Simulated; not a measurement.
# One input, then a changed one: CaF₂ (rutile type)

First run: DFT, PBE, PAW with the program's default frozen-core files, scalar-relativistic.

Command: `dft run input.yaml --threads 2 --pin off --max-ram 5120MiB --backend cpu --events-out ev --progress --plain --runs-dir out` It took 9.2 s on 2 threads of Intel(R) Xeon(R) Processor @ 2.50GHz (Skylake/Cascade Lake), with other jobs on the host, peak memory 0.44 GiB.

```yaml
crystal:
  lattice:
    - [5.1080572518, 0.0, 0.0]
    - [0.0, 5.1080572518, 0.0]
    - [0.0, 0.0, 3.5427017341]
  atoms:
    - { symbol: Ca, position: [0.0, 0.0, 0.0] }
    - { symbol: Ca, position: [0.5, 0.5, 0.5] }
    - { symbol: F, position: [0.3071822727, 0.3071822727, 0.0] }
    - { symbol: F, position: [0.6928177273, 0.6928177273, 0.0] }
    - { symbol: F, position: [0.8071822727, 0.1928177273, 0.5] }
    - { symbol: F, position: [0.1928177273, 0.8071822727, 0.5] }
kpoints:
  mp_grid: { grid: [7, 7, 10] }
scf:
  occupations: { method: fermi_dirac, width: 0.1 }
hamiltonian:
  xc: pbe
  pseudopotentials: { kind: paw }
output:
  forces: true
  stress: true
  eigenvalues: true
  populations: true
```

The cell comes from a relaxation on PAW files under the same functional, begun from a prototype that needn't be the stable phase.

This run: volume at 0.94 of the series' base cell.

It converges in 6 SCF iterations at a pressure of 4.41 GPa, cutoff 420 eV.

The input is then changed:

```diff
 scf:
-  occupations: { method: fermi_dirac, width: 0.1 }
+  occupations: { method: fixed }
+  max_iter: 80
 hamiltonian:
```

Does this change harm the result?

Not here: the run converges in 6 SCF iterations at a pressure of 4.41 GPa, cutoff 420 eV, free energy 0.0 meV/atom against the first run's, and its energy lies within 1 meV/atom of the first run's.
